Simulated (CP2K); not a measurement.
# How the settings of CP2K move a run on NaH

Simulated with CP2K 2026.2. This is a test of settings. The cell was built from a prototype and was relaxed with r2SCAN in plane waves (unnamed code). Not every such cell is a known phase. All runs are without spin polarisation.

The symmetry is F-43m (No. 216, cubic); conventional cell a = 5.194 Å, 17.51 Å³ an atom. Around Na lie 4 H at 2.25 Å; around H lie 4 Na at 2.25 Å.

The base run uses PBE in the DZVP-MOLOPT-SR basis.

```
&GLOBAL
 PROJECT run
 RUN_TYPE ENERGY_FORCE
 PRINT_LEVEL LOW
&END GLOBAL
&FORCE_EVAL
 METHOD QS
 STRESS_TENSOR ANALYTICAL
 &DFT
  BASIS_SET_FILE_NAME BASIS_MOLOPT
  POTENTIAL_FILE_NAME GTH_POTENTIALS
  &QS
   EXTRAPOLATION USE_GUESS
  &END QS
  &MGRID
   CUTOFF 700
   REL_CUTOFF 50
  &END MGRID
  &XC
   &XC_FUNCTIONAL PBE
   &END XC_FUNCTIONAL
  &END XC
  &KPOINTS
   SCHEME MONKHORST-PACK 5 5 5
   SYMMETRY F
   FULL_GRID F
  &END KPOINTS
  &SCF
   ADDED_MOS 8
   EPS_SCF 1e-6
   MAX_SCF 80
   &DIAGONALIZATION
   &END DIAGONALIZATION
   &MIXING
    METHOD BROYDEN_MIXING
    ALPHA 0.3
   &END MIXING
   &SMEAR
    METHOD FERMI_DIRAC
    ELECTRONIC_TEMPERATURE [K] 232
   &END SMEAR
   &PRINT
    &ITERATION_INFO
    &END ITERATION_INFO
   &END PRINT
  &END SCF
  &PRINT
   &BAND_STRUCTURE
    FILE_NAME bands.bs
    ADDED_MOS 6
    &KPOINT_SET
     UNITS B_VECTOR
     SPECIAL_POINT 0.00000000 0.00000000 0.00000000
     NPOINTS 0
    &END KPOINT_SET
    &KPOINT_SET
     UNITS B_VECTOR
     SPECIAL_POINT -0.50000000 -0.50000000 0.00000000
     NPOINTS 0
    &END KPOINT_SET
    &KPOINT_SET
     UNITS B_VECTOR
     SPECIAL_POINT -0.37500000 -0.37500000 0.25000000
     NPOINTS 0
    &END KPOINT_SET
    &KPOINT_SET
     UNITS B_VECTOR
     SPECIAL_POINT -0.37500000 0.00000000 0.37500000
     NPOINTS 0
    &END KPOINT_SET
    &KPOINT_SET
     UNITS B_VECTOR
     SPECIAL_POINT 0.00000000 0.00000000 0.50000000
     NPOINTS 0
    &END KPOINT_SET
    &KPOINT_SET
     UNITS B_VECTOR
     SPECIAL_POINT -0.50000000 -0.25000000 0.25000000
     NPOINTS 0
    &END KPOINT_SET
    &KPOINT_SET
     UNITS B_VECTOR
     SPECIAL_POINT 0.25000000 -0.50000000 -0.25000000
     NPOINTS 0
    &END KPOINT_SET
   &END BAND_STRUCTURE
  &END PRINT
 &END DFT
 &SUBSYS
  &CELL
   A 3.67260098 0.00000000 0.00000000
   B 1.83630049 3.18056575 0.00000000
   C 1.83630049 1.06018858 2.99866615
  &END CELL
  &COORD
   SCALED
   Na 0.00000000 -0.00000000 -0.00000000
   H 0.25000000 0.25000000 0.25000000
  &END COORD
  &KIND Na
   BASIS_SET DZVP-MOLOPT-SR-GTH
   POTENTIAL GTH-PBE
  &END KIND
  &KIND H
   BASIS_SET DZVP-MOLOPT-SR-GTH
   POTENTIAL GTH-PBE
  &END KIND
 &END SUBSYS
 &PRINT
  &STRESS_TENSOR
  &END STRESS_TENSOR
  &FORCES
  &END FORCES
 &END PRINT
&END FORCE_EVAL
```

Command: `cp2k.psmp -i run.inp`. It took 6.5 s on 2 threads of Arm Neoverse V1 (shared host), peak memory 0.27 GiB.

It converged with a gap of 3.27 eV and a pressure of -0.57 GPa (positive in compression). Pressures on CP2K's grid carry noise of some tenths of a GPa.

Each further run moved one setting: CUTOFF (density grid cutoff in Ry); XC_FUNCTIONAL (functional, with the PBE potentials kept); ELECTRONIC_TEMPERATURE (smearing temperature in K). Changes are from the base run, which isn't itself converged in every setting; energies of another Hamiltonian, functional, basis or charge aren't compared, and those at a high electronic temperature are mostly its entropy term. CP2K's gap is over the listed points.

```tsv
setting	how it ended	gap change (eV)	energy change (meV/atom)	pressure change (GPa)	time (s)
CUTOFF = 1000	converged	0.00	7.7	-0.10	8.8
CUTOFF = 280	converged	-0.01	-21.5	-0.24	6.6
XC_FUNCTIONAL = BLYP	converged	0.31	–	-0.27	7.5
XC_FUNCTIONAL = BP	converged	0.12	–	0.16	7.4
ELECTRONIC_TEMPERATURE = 1000	converged	0.00	0.0	0.00	6.5
ELECTRONIC_TEMPERATURE = 20000 (poor on purpose)	converged	0.35	-605.4	4.43	6.4
```

ELECTRONIC_TEMPERATURE = 1000 changes nothing that matters here.
